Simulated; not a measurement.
# Two runs on PtS

The cell is built from the wurtzite type as a first guess.

First run: DFT, PBE, PAW with the program's default frozen-core files, scalar-relativistic.

Command: `dft run input.yaml --threads 1 --pin off --max-ram 3072MiB --backend cpu --events-out ev --progress --plain --runs-dir out` The run took about 140 s on 1 thread of a shared machine.

```yaml
crystal:
  lattice:
    - [3.8306201981, 0.0, 0.0]
    - [-1.9153100991, 3.3174144038, 0.0]
    - [0.0, 0.0, 6.2439109229]
  atoms:
    - { symbol: Pt, position: [0.3333333333, 0.6666666667, 0.0] }
    - { symbol: Pt, position: [0.6666666667, 0.3333333333, 0.5] }
    - { symbol: S, position: [0.3333333333, 0.6666666667, 0.376] }
    - { symbol: S, position: [0.6666666667, 0.3333333333, 0.876] }
kpoints:
  mp_grid: { grid: [12, 12, 7] }
scf:
  occupations: { method: fermi_dirac, width: 0.08 }
hamiltonian:
  xc: pbe
  pseudopotentials: { kind: paw }
output:
  forces: true
  stress: true
relax:
  f_tol: 0.005
  max_steps: 80
  cell: {}
```

Result: converged; relaxed volume 19.370 Å³/atom; 62 SCF iterations in all.

No spin–orbit coupling, which matters for the heavy atoms here.

The input is then changed:

```diff
@@ -10,7 +10,7 @@
     - { symbol: S, position: [0.6666666667, 0.3333333333, 0.876] }
 kpoints:
-  mp_grid: { grid: [12, 12, 7] }
+  mp_grid: { grid: [8, 8, 5] }
 scf:
-  occupations: { method: fermi_dirac, width: 0.08 }
+  occupations: { method: fermi_dirac, width: 0.3 }
 hamiltonian:
   xc: pbe
@@ -19,4 +19,8 @@
   forces: true
   stress: true
+  write_density: true
+  write_potential: true
+  elf: true
+  volumetric_format: npy
 relax:
   f_tol: 0.005
```

Question: What does the second run give?

Answer: It converged; energy at zero smearing -4.0 meV/atom from the first run; relaxed volume 19.794 Å³/atom; 40 SCF iterations in all.

The results part of its log:

```
basis re-selected at this cell: Δ(F+E_penalty+E_count) = +1.247e-6 eV, ΔP = -0.000 GPa vs the last step (what re-selecting the basis moved, of the pressure what is left beyond the Pulay correction that the steps carried, after the strain that the cell walked since its last selection, with what the two solves' SCF thresholds leave and, on support functions, any second-order correction that the steps lacked; it is no measure of the basis error at this ecutwfc). This SCF's stress stands 2.83e-3 GPa from its target on what of the cell is left free (relax.cell.stress_tol is 5.00e-2 GPa) and its largest allowed force component is 8.59e-5 eV/Å (relax.f_tol is 5.00e-3 eV/Å): within both
SCF converged after 4 iterations
Free energy (F): -26850.594799 eV
Harris-Foulkes:  -26850.594799 eV  (|F-HF|=2.18e-11)
Internal energy: -26849.709013 eV  (E = F + TS)
E sigma→0 (E₀):  -26850.151906 eV
Entropy (-TS):   -0.885786 eV (-221.446 meV/atom)
Fermi energy:    11.790234 eV
--- Per-component energies (eV) ---
  E_band       = -626.517056
  E_kinetic    = 1489.300970
  E_local      = -5020.773728  (includes V_loc(G=0)·N_el)
  E_nonlocal   = 457.597634
  E_hartree    = 1906.789631
  E_xc         = -715.668011
  E_vxc        = -777.808672  (∫ρ·V_xc dr)
  E_paw        = -20109.516630  (= ΣΔE_a)
  E_vpaw       = -588.412996  (= ΣTr[D̂ρ^β])
  E_aug_tail   = 0.000387  (compensation charges beyond the density's cutoff)
  E_ewald      = -4857.439266
  E_smearing   = -0.885786  (= −TS)
  E_closure    = 0.000000  (closes the sum)
  Σ components = -26850.594799   (vs F -26850.594799, Δ=0.00e0)
--- Forces (eV/Å), atoms counted from 1 ---
  atom   1  Pt     0.00000000    -0.00000000    -0.00008542
  atom   2  Pt     0.00000000     0.00000000    -0.00008542
  atom   3  S      0.00000000     0.00000000     0.00008645
  atom   4  S      0.00000000     0.00000000     0.00008645
  max |Σ_I F_I| component: 2.05e-6 eV/Å
--- Stress (GPa, compression-positive) ---
       -0.000416       0.000000      -0.000000
        0.000000      -0.000416       0.000000
       -0.000000       0.000000       0.002829
  P = ⅓ Tr σ = 0.0007 GPa (0.007 kbar)
--- Band table (eV; the first three rows and the last of 30) ---
  k-point 0: bands = ["-86.7958", "-86.7957", "-41.0706", "-41.0633", "-41.0445", "-41.0445", "-41.0435", "-41.0435", "-3.2694", "-2.4933", "4.9098", "5.2981", "5.8128", "5.8128", "6.2248", "6.2248", "8.4382", "8.4382", "8.7273", "8.8589", "8.8589", "12.1374", "12.1374", "12.5735", "13.9399", "13.9399", "13.9609", "15.5945", "17.8495", "19.3140", "19.4115"]
  k-point 1: bands = ["-86.7958", "-86.7957", "-41.0699", "-41.0640", "-41.0444", "-41.0444", "-41.0436", "-41.0436", "-3.2016", "-2.5744", "4.9043", "5.2280", "5.8445", "5.8445", "6.1759", "6.1759", "8.4850", "8.4850", "8.8299", "8.8299", "9.0971", "12.2301", "12.2729", "12.2729", "13.7196", "13.7196", "14.0824", "15.4430", "17.8249", "19.0800", "19.5594"]
  k-point 2: bands = ["-86.7958", "-86.7957", "-41.0681", "-41.0658", "-41.0442", "-41.0442", "-41.0439", "-41.0439", "-3.0183", "-2.7792", "4.9448", "5.0736", "5.9339", "5.9339", "6.0594", "6.0594", "8.6037", "8.6037", "8.7382", "8.7382", "10.0513", "11.2482", "12.6593", "12.6593", "13.2053", "13.2053", "14.5029", "15.0346", "18.0125", "18.5239", "19.8603"]
  k-point 29: bands = ["-86.7956", "-86.7955", "-41.0659", "-41.0656", "-41.0539", "-41.0537", "-41.0507", "-41.0503", "-2.2127", "-2.1782", "5.1904", "5.2062", "5.6506", "5.9052", "6.5609", "6.6519", "8.3775", "8.5116", "8.8265", "8.8578", "9.6696", "9.8043", "10.3271", "10.8506", "11.5005", "11.7333", "16.5577", "16.8389", "17.8942", "18.7638", "19.0120"]
--- Relaxed structure (6 steps of the walk, 6 accepted, 2 SCFs on fresh bases) ---
  F+E_penalty+E_count = -26850.59479858 eV   max|allowed force component| = 8.593e-5 eV/Å   (the final SCF, on the basis selected at the relaxed cell)
  cell:  # Å, volume = 79.1766 Å³
    - [3.70032775791281, 2.788566129214811e-11, -6.027236125809976e-19]
    - [-1.8501638789805548, 3.204577840667265, 5.463898448920386e-18]
    - [-9.824394885804555e-19, 9.7167296602495e-18, 6.677072244883097]
  atoms:
    - { symbol: Pt, position: [0.3333333333333333, 0.6666666666666665, 0.012291376930783917] }
    - { symbol: Pt, position: [0.6666666666666666, 0.33333333333333326, 0.5122913769307841] }
    - { symbol: S, position: [0.3333333333333333, 0.6666666666666665, 0.3637086230692162] }
    - { symbol: S, position: [0.6666666666666666, 0.33333333333333326, 0.8637086230692164] }
```
